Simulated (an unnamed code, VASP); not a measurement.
**One calculation of Ti3Si2, two programs**

INCAR

```
PREC = Accurate
ENCUT = 600
EDIFF = 1E-7
ISMEAR = 0
SIGMA = 0.1
LREAL = False
LASPH = True
NELM = 80
ALGO = Normal
ISIF = 3
LWAVE = False
LCHARG = False
GGA = PE
IBRION = 2
NSW = 90
EDIFFG = -0.04
```

Contents of KPOINTS:

```
regular mesh
0
Gamma
  4 4 4
```

Contents of POSCAR:

```
Ti3Si2
1.0
    4.1390138200      0.0000000000      0.0000000000
    0.0000000000      4.1390138200      0.0000000000
    0.0000000000      0.0000000000      4.1390138200
Ti Si
3 2
Direct
    0.5000000000      0.0000000000      0.0000000000
    0.0000000000      0.5000000000      0.0000000000
    0.0000000000      0.0000000000      0.5000000000
    0.5000000000      0.5000000000      0.5000000000
    0.0000000000      0.0000000000      0.0000000000
```

Input for the unnamed code:

```yaml
crystal:
  lattice:
    - [4.13901382, 0.0, 0.0]
    - [0.0, 4.13901382, 0.0]
    - [0.0, 0.0, 4.13901382]
  atoms:
    - { symbol: Ti, position: [0.5, 0.0, 0.0] }
    - { symbol: Ti, position: [0.0, 0.5, 0.0] }
    - { symbol: Ti, position: [0.0, 0.0, 0.5] }
    - { symbol: Si, position: [0.5, 0.5, 0.5] }
    - { symbol: Si, position: [0.0, 0.0, 0.0] }
basis:
  ecutwfc: 420
kpoints:
  mp_grid: { grid: [4, 4, 4] }
hamiltonian:
  xc: pbe
scf:
  occupations: { method: gaussian, width: 0.1 }
  lower_state_search: "off"
output:
  forces: true
  stress: true
  eigenvalues: true
relax:
  adjacent_minimum: "off"
  f_tol: 0.04
  max_steps: 70
  cell: { stress_tol: 0.4 }
```

Alike in both runs: task relaxation of cell and atoms; functional PBE; k mesh 4 × 4 × 4; occupations gaussian, width 0.1 eV; no spin polarisation.

|  | VASP | unnamed code |
| --- | --- | --- |
| version | VASP 6.6.1 | unnamed code |
| potentials or method | VASP PAW PBE potentials, release 64 (Ti_sv, Si) | scalar-relativistic, plane waves, PAW |
| plane-wave cutoff (eV) | 600 | 420 |
| valence electrons in the cell | 44 | 44 |

The unnamed code gave:

- gap on the k mesh at the Fermi level, each at its own relaxed structure (eV): none
- relaxed volume (Å³/atom): 18.85
- relaxed cell length with the largest relative difference (Å): 4.551
- energy change over the relaxation (meV/atom): -531

Problem. Estimate VASP's values.

Solution. gap on the k mesh at the Fermi level, each at its own relaxed structure (eV): none; relaxed volume (Å³/atom): 18.87; relaxed cell length with the largest relative difference (Å): 4.552; energy change over the relaxation (meV/atom): -530.

A gap of «none» marks a metal or a gap that the smearing closes.

Caveats: the k mesh is coarse (spacing up to 0.38 Å⁻¹), so the values aren't converged; the volume moved by over 15 % (VASP).

Time and hardware:

|  | unnamed code | VASP |
| --- | --- | --- |
| wall time | 47 s | not given |
| run on | 1 thread | 1 core |
| processor | Intel Xeon at 2.5 GHz (Skylake/Cascade Lake) | AMD EPYC 9R45 (Zen 5) |
| launch command | `dft run input.yaml --threads 1 --pin off --max-ram 2560MiB --backend cpu --events-out ev --progress --plain --runs-dir out` | `mpirun -np 1 vasp_std > vasp.out` |

Each run was timed once on a host shared with other jobs, which can slow it. The unnamed code's time covers its whole relaxation, of 8 steps. The unnamed code was a development build.
